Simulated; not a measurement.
Method: DFT PBE, scalar-relativistic, plane waves, PAW. Cutoff 420 eV, Γ-centred meshes of about 0.25 Å⁻¹ or finer for metals and 0.3 Å⁻¹ for insulators (2π included), Gaussian smearing. No spin polarisation.

These are static total energies at zero pressure.

Two forms of GaSn₃Te₃N were relaxed alike.

A. Space group P4/mmm (No. 123), tetragonal, a = 4.309 Å, c = 12.292 Å. Around Ga lie 2 Te at 2.99 Å and 4 N at 3.05 Å; around Sn on a site of symmetry 4mm lie 1 N at 2.06 Å and 4 Te at 3.18 Å; Sn on a site of symmetry 4/mmm has 6 Te at 3.05–3.16 Å; Te on a site of symmetry 4mm has 1 Ga at 2.99 Å and 5 Sn at 3.16–3.18 Å; N has 2 Sn at 2.06 Å and 4 Ga at 3.05 Å; 1 more site not described.

B. Space group P6/mmm (No. 191), hexagonal, a = 6.287 Å, c = 6.103 Å. Around Ga lie 2 N at 3.05 Å and 6 Sn at 3.14 Å; around Sn lie 2 Te at 3.05 Å, 4 Sn at 3.14 Å and 2 Ga at 3.14 Å; around Te lie 2 Sn at 3.05 Å, 4 Te at 3.14 Å and 2 N at 3.14 Å; N has 2 Ga at 3.05 Å and 6 Te at 3.14 Å (long contacts).

Question: Which would you expect to be lower, and how large is the difference?

Answer: A is lower, by 0.54 eV/atom. A has space group P4/mmm (No. 123), 28.5 Å³/atom and no gap on its mesh; B has space group P6/mmm (No. 191), 26.1 Å³/atom and no gap. The shortest distance is 2.06 Å (Sn–N) in A and 3.05 Å (Ga–N and Sn–Te) in B. The lower one is the more open, so pressure narrows the difference. Both come from trial cells of a structure search.

Spin–orbit coupling, which can matter for Te, is left out. A has imaginary phonons (to 175i cm⁻¹), so it is a saddle point at this level. Other cells relaxed within their symmetry can be saddle points.

Wall time of the runs, where recorded: PBE cell relaxation (2 runs, 8 atoms), 2.7 to 4 min each on one thread; PBE phonon run, 30 min on 3 threads. They ran on Intel Xeon Platinum 8175M (Skylake/Cascade Lake). Launch command of the longest: `dft run input.yaml --threads 3 --pin off --max-ram 7680MiB --backend cpu --events-out ev --progress --plain --runs-dir out`. This isn't a like-for-like benchmark. The hosts were shared with other jobs. The program was a development build.
